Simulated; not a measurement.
Molecular dynamics on a 2×2×2 supercell (16 atoms) of GaP (rocksalt), relaxed with r2SCAN. Forces come from PBEsol in a PAW code: constant energy and volume (NVE), velocities drawn at 1700 K, steps of 2 fs. Spin polarisation is off, nuclei are classical, and the run is far too short for thermal averages. The structure comes from a prototype and may be hypothetical.

```yaml
crystal:
  lattice:
    - [0.0, 5.1170706928, 5.1170706928]
    - [5.1170706928, 0.0, 5.1170706928]
    - [5.1170706928, 5.1170706928, 0.0]
  atoms:
    - { symbol: Ga, position: [0.0, 0.0, 0.0] }
    - { symbol: P, position: [0.25, 0.25, 0.25] }
    - { symbol: Ga, position: [0.0, 0.0, 0.5] }
    - { symbol: P, position: [0.25, 0.25, 0.75] }
    - { symbol: Ga, position: [0.0, 0.5, 0.0] }
    - { symbol: P, position: [0.25, 0.75, 0.25] }
    - { symbol: Ga, position: [0.0, 0.5, 0.5] }
    - { symbol: P, position: [0.25, 0.75, 0.75] }
    - { symbol: Ga, position: [0.5, 0.0, 0.0] }
    - { symbol: P, position: [0.75, 0.25, 0.25] }
    - { symbol: Ga, position: [0.5, 0.0, 0.5] }
    - { symbol: P, position: [0.75, 0.25, 0.75] }
    - { symbol: Ga, position: [0.5, 0.5, 0.0] }
    - { symbol: P, position: [0.75, 0.75, 0.25] }
    - { symbol: Ga, position: [0.5, 0.5, 0.5] }
    - { symbol: P, position: [0.75, 0.75, 0.75] }
kpoints:
  mp_grid: { grid: [2, 2, 2] }
hamiltonian:
  xc: pbesol
scf:
  occupations: { method: fermi_dirac, width: 0.146 }
md:
  ensemble: nve
  temperature: 1700
  timestep: 2.0
  n_steps: 30
  initial_velocities: maxwell_boltzmann
  seed: 9470
```

Command: `dft run input.yaml --threads 4 --pin off --max-ram 3686MiB --backend cpu --events-out ev --progress --plain --runs-dir out`. It took 75 s on 4 threads of Arm Neoverse V1 (shared host); peak host memory 0.99 GiB.

```tsv
step	t (fs)	T (K)	free energy F from step 0 (meV/atom)	kinetic energy (meV/atom)	largest force (eV/Å)
0	0	1700	0.0	206.0	0.00
1	2	1700	0.0	206.0	0.07
2	4	1699	0.1	205.8	0.15
3	6	1694	0.6	205.3	0.25
4	8	1685	1.7	204.2	0.39
5	10	1668	3.8	202.1	0.55
6	12	1640	7.1	198.8	0.73
7	14	1601	11.8	194.0	0.95
8	16	1549	18.1	187.8	1.18
9	18	1486	25.8	180.0	1.44
10	20	1411	34.9	171.0	1.70
11	22	1330	44.8	161.1	2.04
12	24	1244	55.2	150.8	2.37
13	26	1160	65.4	140.6	2.68
14	28	1084	74.7	131.3	2.94
15	30	1019	82.6	123.5	3.14
16	32	972	88.4	117.7	3.28
17	34	944	91.7	114.4	3.34
18	36	937	92.6	113.5	3.32
19	38	951	90.9	115.2	3.23
20	40	982	87.0	119.0	3.07
21	42	1027	81.6	124.4	2.84
22	44	1080	75.1	130.9	2.57
23	46	1136	68.3	137.7	2.27
24	48	1189	61.8	144.1	1.94
25	50	1235	56.1	149.7	1.63
26	52	1271	51.9	154.0	1.36
27	54	1292	49.2	156.6	1.34
28	56	1299	48.4	157.5	1.39
29	58	1292	49.3	156.5	1.43
30	60	1270	52.0	153.9	1.46
```

The temperature starts at 1700 K, is lowest at step 18 (937 K, 36 fs) and ends at 1270 K. The atoms start on their lattice sites with kinetic energy alone, so much of it first passes into potential energy. The conserved energy stays within 0.27 meV an atom. By the last step the atoms have moved 0.40 Å in the root mean square, the drift of the whole cell taken out, 0.59 Å at most.

Positions (Å) and forces (eV/Å) at step 30:
```
Ga  -0.298  -0.240   0.391     1.169  -0.677   0.184
P    2.820   3.071   2.410     0.176  -0.901   0.313
Ga   2.450   2.601   0.062     0.353   0.211  -0.104
P    5.260   5.411   2.719     0.095  -0.545   0.399
Ga   2.505  -0.287   2.585     0.162   0.575  -0.562
P    4.987   2.026   4.937     0.019   1.255   0.145
Ga   5.308   2.460   2.624    -0.657   0.131  -0.195
P    7.732   5.162   4.964    -0.029  -0.226  -0.445
Ga  -0.090   2.606   2.296     0.528  -0.512   0.057
P    2.177   5.379   4.985    -0.085  -0.120   0.036
Ga   2.474   5.282   2.308    -0.124  -0.069   1.065
P    5.293   7.578   5.347    -0.140   0.088  -0.172
Ga   2.539   2.957   4.861     0.047  -0.687   0.066
P    5.099   4.857   7.932    -0.219   0.150  -0.625
Ga   5.502   5.058   5.462    -1.407   0.304  -0.232
P    7.743   7.526   7.373     0.112   1.023   0.071
```
